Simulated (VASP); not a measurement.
Ni5C2, a slab with vacuum:

```
Ni C
1.0
     2.49200    0.00000    0.00000
    -1.24600    2.15814    0.00000
     0.00000    0.00000   24.93600
Ni C
5 2
Direct
  0.00000 0.00000 0.26067
  0.33333 0.66667 0.34224
  0.66667 0.33333 0.42380
  0.00000 0.00000 0.50537
  0.33333 0.66667 0.58694
  0.33333 0.66667 0.73933
  0.66667 0.33333 0.73933
```

The cell was built by a generator and needn't be a form met in nature.

Base run:

| Quantity | Value |
| --- | --- |
| Program | VASP 6.6.1 |
| Functional | vdW-DF |
| Potentials or basis | VASP PAW PBE potentials, release 64 (Ni, C) |
| Cutoff | 520 eV |
| k mesh | 12 × 12 × 1 |
| Occupations | fermi-dirac, width 0.05 eV |
| Spin | collinear spin, ferromagnetic start |
| Starting moments | [1.0, 1.0, 1.0, 1.0, 1.0, 0.0, 0.0] μB |

Its results: band gap on the k mesh none (metal or under the smearing width); net moment 3.27 μB per cell; site moments Ni +0.67, +0.68, +0.66; C -0.00, +0.00 μB; largest force 0.142 eV/Å.

**Question.** The run is repeated on the same cell with these changes: functional from vdW-DF to vdW-DF2. What comes out?

**Answer.** Band gap on the k mesh none (metal or under the smearing width); net moment 3.14 μB per cell; site moments Ni +0.64, +0.65, +0.63; C -0.00, +0.00 μB; largest force 0.347 eV/Å.

Caveats: the PAW data sets were made with another functional, which shifts forces and pressure a little.

Wall times with 7 atoms in the input: vdW-DF single point, 21 min; vdW-DF2 single point, 23 min. They ran on one MPI rank of Intel Xeon Platinum 8259CL (Skylake/Cascade Lake). Launch command: `mpirun -np 1 vasp_std > vasp.out`. The times give a sense of scale, and aren't a controlled comparison. The hosts were shared with other jobs.
